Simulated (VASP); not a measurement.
Runs of VASP 6.6.1 on CeS. Symmetry: Pm-3m, No. 221, cubic system. The conventional cell has a = 3.432 Å, b = 3.432 Å, c = 3.432 Å, α = 90.00°, β = 90.00°, γ = 90.00°. Ce (site symmetry m-3m) is surrounded by 8 S at 2.97 Å. Around S (site symmetry m-3m) lie 8 Ce at 2.97 Å. The cell comes from a database or a generator and needn't be the stable form of this composition.

```csv
cell,gap on the mesh (eV),pressure (GPa),moment (μB)
"Pm-3m, 20.21 Å³/atom",none,-0.2,(c)
"Pm-3m, 19.74 Å³/atom",none,2.1,1.21
"Pm-3m, 20.04 Å³/atom",none,(a),(b)
"Pm-3m, 19.4 Å³/atom",none,3.9,1.16
```

Alike in all rows: task single point; level PBEsol; potentials or basis VASP PAW PBE potentials, release 64 (Ce, S); spin collinear, typed start; k mesh 10 × 10 × 10; cutoff (eV) 520; smearing gaussian 0.05 eV.

Problem. Estimate the missing entries.

Solution. (a) 0.6; (b) 1.23; (c) 1.25.

Caveats: the magnetic or orbital state may not be the lowest; the PAW data sets were made with another functional, which shifts forces and pressure a little; spin-orbit coupling is left out, which moves the levels of the heavy elements; without U or exact exchange the f levels are misplaced, which can close gaps and shift moments and volumes.

A k mesh can miss the band edges, and the runs leave out spin-orbit coupling on Ce.

A gap of «none» marks a metal or a gap under the smearing width.

Timing: 4 timed runs behind this (PBEsol single point; inputs of 2 atoms) took 2.8 to 7.1 min of wall time each, on one MPI rank of AMD EPYC 7R43 (Zen 3). Launch command: `mpirun -np 1 vasp_std > vasp.out`. The hosts were shared with other jobs.
